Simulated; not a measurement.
input.yaml

```yaml
crystal:
  lattice:
    - [2.7296167643, 0.0, 0.0]
    - [-1.3648083821, 2.3639174605, 0.0]
    - [0.0, 0.0, 9.1190963118]
  atoms:
    - { symbol: Pt, position: [1.0, 1.0, 0.0] }
    - { symbol: Pt, position: [1.0, 0.0, 0.5] }
    - { symbol: Pt, position: [0.3333333333, 0.6666666667, 0.25] }
    - { symbol: Pt, position: [0.6666666667, 0.3333333333, 0.75] }
hamiltonian:
  xc: rpbe
  pseudopotentials:
    kind: paw
    paw:
      Pt: "pseudopotentials/Pt.paw"
basis:
  ecutwfc: 420
  fft_grid_basis: typed
kpoints:
  mp_grid: { grid: [14, 14, 4], shift: [0, 0, 0] }
magnetization:
  spin_polarized: false
scf:
  occupations: { method: fermi_dirac, width: 0.1 }
  lower_state_search: "off"
output:
  stress: true
```

and its output:

```
Engine: dft, x86_64-unknown-linux-gnu
Pseudopotentials: kind: paw
Pseudopotential: Pt, paw, valence charge 18, recommended cutoff 420 eV (normal) 
Functional definition: RPBE
  parameter kappa = 0.804
  parameter beta = 0.06672455060314922
  exchange = rpbe_x(kappa = kappa, mu = beta*pi^2/3)
  correlation = pbe_c(beta = beta)
Crystal: 4 atoms, lattice volume = 58.842 Å³
Basis set: ecut = 420 eV, 1165 PW (Γ)
Bands: 44, of which v1, the nominal top of the filled ones, is band 36 counted from 1 (35 counted from 0)
Symmetry: 24 space group operations
Space group: P63/mmc (ITA 194), of the structure as read, at distance tolerance 3.9e-5 Å
k-points: 72 of 784
Non-local potential: Pt, projectors of the file, l = 0: 3, l = 1: 2, l = 2: 2, l = 3: 1
PAW form: soft (Blöchl's): semilocal exchange-correlation on the pseudo side does not see the compensation charge
PAW frozen core: Pt, regenerated for the run's functional, and the local potential with it (the file was generated under x = pbe(κ = 0.804, μ = 0.2195149727645171), c = pbe(β = 0.06672455060314922))
PAW one-centre angular grid: Pt, 590 points (default); XC on 64 Gauss nodes
Initial density: superposition of atomic densities (neutral atoms: chi_scale 0, normalization atom), corrected by the library's trained network
Initial wavefunctions: pseudopotential atomic-orbital guess
Functional: x = rpbe, c = pbe(β = 0.06672455060314922)
SCF iter   1: F=—  HF=-50146.815849 eV  |F-HF|=—  |Δ(HF+E_count)|=         —  Δρ=5.96e-3  dr2=1.11e-2  ethr=1.77e-3  ⟨swp⟩=6.1  Hψ=11252  notcnv=0  defer=29
SCF iter   2: F=—  HF=-50146.819630 eV  |F-HF|=—  |Δ(HF+E_count)|=   3.78e-3  Δρ=3.16e-3  dr2=3.05e-3  ethr=1.55e-5  ⟨swp⟩=1.8  Hψ=4442  notcnv=0  defer=27
SCF iter   3: F=—  HF=-50146.820684 eV  |F-HF|=—  |Δ(HF+E_count)|=   1.05e-3  Δρ=3.82e-4  dr2=8.23e-5  ethr=4.24e-6  ⟨swp⟩=2.4  Hψ=4276  notcnv=0  defer=27
SCF iter   4: F=—  HF=-50146.820703 eV  |F-HF|=—  |Δ(HF+E_count)|=   1.90e-5  Δρ=7.81e-5  dr2=6.97e-6  ethr=1.14e-7  ⟨swp⟩=2.5  Hψ=4348  notcnv=0  defer=27
SCF iter   5: F=—  HF=-50146.820702 eV  |F-HF|=—  |Δ(HF+E_count)|=   6.19e-7  Δρ=2.08e-5  dr2=3.62e-7  ethr=9.68e-9  ⟨swp⟩=1.1  Hψ=3122  notcnv=0  defer=27
SCF iter   6: F=-50146.820702 eV  HF=-50146.820702 eV  |F-HF|=1.00e-9  |Δ(HF+E_count)|=   1.59e-8  Δρ=3.91e-6  dr2=5.02e-9  ethr=1.39e-10  ⟨swp⟩=4.0  Hψ=10188  notcnv=0
SCF 1 converged in 6 iterations: F = -50146.820702 eV  dr2 = 5.02e-9
SCF converged after 6 iterations
Free energy (F): -50146.820702 eV
Harris-Foulkes:  -50146.820702 eV  (|F-HF|=1.00e-9)
Internal energy: -50146.607742 eV  (E = F + TS)
E sigma→0 (E₀):  -50146.714222 eV
Entropy (-TS):   -0.212961 eV (-53.240 meV/atom)
Fermi energy:    24.275770 eV
--- Per-component energies (eV) ---
  E_band       = -458.753237
  E_kinetic    = 2558.484147
  E_local      = -5715.354990  (includes V_loc(G=0)·N_el)
  E_nonlocal   = 796.795394
  E_hartree    = 2133.990931
  E_xc         = -1051.245522
  E_vxc        = -1215.414393  (∫ρ·V_xc dr)
  E_paw        = -37870.979625  (= ΣΔE_a)
  E_vpaw       = -1151.245551  (= ΣTr[D̂ρ^β])
  E_aug_tail   = 0.000775  (compensation charges beyond the density's cutoff)
  E_ewald      = -10998.149565
  E_core_change = -0.149285  (= ΣΔE_core)
  E_smearing   = -0.212961  (= −TS)
  E_closure    = 0.000000  (closes the sum)
  Σ components = -50146.820702   (vs F -50146.820702, Δ=0.00e0)
--- Stress (GPa, compression-positive) ---
       23.932210       0.000000       0.000000
        0.000000      23.932210       0.000000
        0.000000       0.000000      22.854506
  P = ⅓ Tr σ = 23.5730 GPa (235.730 kbar)
```

The RPBE equation of state behind this (4 atoms in its input) took 1.6 s on 2 threads of Intel Xeon 6975P-C (Granite Rapids). The host was shared, so the time is rough. The program was a development build.
